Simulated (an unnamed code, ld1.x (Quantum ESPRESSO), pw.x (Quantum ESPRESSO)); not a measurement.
What a changed setting does to a pw.x run (fcc Fe)

Potential: PAW, ld1.x (Quantum ESPRESSO) 7.5, LDA (PW92); core [Ne] 3s2, reference 3p6 3d6 4s1 4p0; waves: 4s (bound): rcut 2.15, rcutus 2.50 bohr; 4s channel at 0.95 Ry: rcut 2.15, rcutus 2.50 bohr; 3p (bound): rcut 1.30, rcutus 1.60 bohr; 4p (bound, empty): rcut 1.30, rcutus 1.60 bohr; 3d (bound): rcut 1.75, rcutus 2.05 bohr; 3d channel at -0.8 Ry: rcut 1.75, rcutus 2.05 bohr; local part: all-electron potential smoothed inside 2.20 bohr (lloc = -1); core correction: Bessel-smoothed model core, default radius (core density twice the valence density); augmentation: BESSEL, radius 1.30 bohr.

The reference run (k-mesh 17³, cutoffs 75/600 Ry, Fermi–Dirac 0.01 Ry, mixing_beta 0.4, conv_thr 1e-9, no spin) gives -4.21 GPa at 9.609 Å³/atom, where all-electron LAPW gives 0.65 GPa. This run, with its own iteration cap, changes tot_charge to -2, a wrong or extreme entry chosen on purpose.

```
&control
  calculation='scf', prefix='x', pseudo_dir='./', outdir='./tmp', tstress=.true., disk_io='none'
/
&system
  ibrav=0, nat=1, ntyp=1, ecutwfc=75, ecutrho=600, nbnd=15,
  occupations='smearing', smearing='fd', degauss=0.01, tot_charge=-2
/
&electrons
  conv_thr=1e-09, mixing_beta=0.4, electron_maxstep=70
/
ATOMIC_SPECIES
Fe 1.0 Fe.UPF
CELL_PARAMETERS angstrom
  0.00000000 1.68739231 1.68739231
  1.68739231 0.00000000 1.68739231
  1.68739231 1.68739231 0.00000000
ATOMIC_POSITIONS crystal
Fe 0.0000 0.0000 0.0000
K_POINTS automatic
17 17 17 0 0 0
```

```bash
pw.x < Fe.scf.in > Fe.scf.out
```

Task: How does the run end?

Result: It converges in 15 iterations; the free energy moves by +43.53 eV/atom and the pressure by +852.66 GPa. The cell is charged against a uniform background, so energy and pressure depend on the zero of the potential and are not those of the crystal.

```
Message from routine setup:
     using ibrav=0 with symmetry is DISCOURAGED, use correct ibrav instead
     lattice parameter (alat)  =       4.5095  a.u.
     unit-cell volume          =      64.8447 (a.u.)^3
     number of electrons       =        16.00
     number of Kohn-Sham states=           15
     kinetic-energy cutoff     =      75.0000  Ry
     charge density cutoff     =     600.0000  Ry
     scf convergence threshold =      1.0E-09
     Exchange-correlation= SLA  PW   NOGX NOGC
     number of k points=   165  Fermi-Dirac smearing, width (Ry)=  0.0100
     iteration #  1     ecut=    75.00 Ry     beta= 0.40
     total energy              =    -251.34882227 Ry
     estimated scf accuracy    <      22.37559672 Ry
     iteration #  2     ecut=    75.00 Ry     beta= 0.40
     total energy              =    -256.77026063 Ry
     estimated scf accuracy    <       2.20887532 Ry
     iteration #  3     ecut=    75.00 Ry     beta= 0.40
     total energy              =    -257.07754611 Ry
     estimated scf accuracy    <       0.01027189 Ry
     iteration #  4     ecut=    75.00 Ry     beta= 0.40
     total energy              =    -257.36314398 Ry
     estimated scf accuracy    <       0.06666064 Ry
     iteration #  5     ecut=    75.00 Ry     beta= 0.40
     total energy              =    -257.35521627 Ry
     estimated scf accuracy    <       0.00622530 Ry
     iteration #  6     ecut=    75.00 Ry     beta= 0.40
     total energy              =    -257.45547212 Ry
     estimated scf accuracy    <       0.01968091 Ry
     [... 3 iterations left out ...]
     iteration # 10     ecut=    75.00 Ry     beta= 0.40
     total energy              =    -257.54616699 Ry
     estimated scf accuracy    <       0.00000359 Ry
     iteration # 11     ecut=    75.00 Ry     beta= 0.40
     total energy              =    -257.54617433 Ry
     estimated scf accuracy    <       0.00000213 Ry
     iteration # 12     ecut=    75.00 Ry     beta= 0.40
     total energy              =    -257.54617521 Ry
     estimated scf accuracy    <       0.00000016 Ry
     iteration # 13     ecut=    75.00 Ry     beta= 0.40
     total energy              =    -257.54617528 Ry
     estimated scf accuracy    <          4.6E-09 Ry
     iteration # 14     ecut=    75.00 Ry     beta= 0.40
     total energy              =    -257.54617528 Ry
     estimated scf accuracy    <          3.9E-09 Ry
     iteration # 15     ecut=    75.00 Ry     beta= 0.40
     the Fermi energy is    23.5611 ev
!    total energy              =    -257.54617529 Ry
     estimated scf accuracy    <          5.0E-10 Ry
     smearing contrib. (-TS)   =      -0.00756311 Ry
     The total energy is F=E-TS. E is the sum of the following terms:
     one-electron contribution =     -50.26737336 Ry
     hartree contribution      =      50.10333943 Ry
     xc contribution           =     -66.24976433 Ry
     ewald contribution        =    -140.90857355 Ry
     one-center paw contrib.   =     -50.21624036 Ry
     convergence has been achieved in  15 iterations
          total   stress  (Ry/bohr**3)                   (kbar)     P=     8484.55
     Message from routine punch:
     Nothing written, as per user request (disk_io='none')
```

The run took about 72 s on one core of a shared host (Neoverse-N1, 64 threads, 124 GiB, load 54).
